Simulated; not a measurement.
Stability checks on a candidate for TaTi

It was reached by relaxing an invented guess, and it needn't be the stable form of this composition.

Theory: DFT PBE, scalar-relativistic, plane waves, PAW. The final run on the 4-atom cell used 420 eV, a Γ-centred 14×14×14 mesh, 0.10 eV smearing and collinear spin.

```
Ti Ta
1.0
     0.00000    3.28634    3.28634
     3.28634    0.00000    3.28634
     3.28634    3.28634    0.00000
Ti Ta
2 2
Direct
  0.25000 0.25000 0.25000
  0.00000 0.00000 0.00000
  0.50000 0.50000 0.50000
  0.75000 0.75000 0.75000
```

Formation energies are uncorrected and refer to the elements' standard structures at the same level.

**Question.** These tests were run: energy against the elements; phonons at Γ. What do they show?

**Answer.**

```
                       test                       result
energy against the elements                +0.06 eV/atom
               phonons at Γ  lowest optical mode 78 cm⁻¹
```

It fails one test: energy against the elements. It may still be a metastable minimum.

The end has I4_1/amd (No. 141) at a tolerance of 0.01 Å; the cell shown is made exact in the group found at 0.05 Å. These runs have no spin–orbit coupling, which can matter for Ta. Another magnetic order may lie lower. The run for the phonons used a 14×14×14 k mesh and Gaussian smearing of 0.20 eV. The cell carries site moments Ti 0.4 (×2) μB.

Wall-clock times, where recorded: PBE single point (2 runs, 4 atoms), 2 to 8.4 s each; PBE cell relaxation (2 runs, 4 atoms), 20 s to 4.4 min each; PBE phonon run, 7.8 min. They ran on one thread of Intel Xeon 6975P-C (Granite Rapids). This isn't a like-for-like benchmark. The hosts were shared, and the program was a development build.
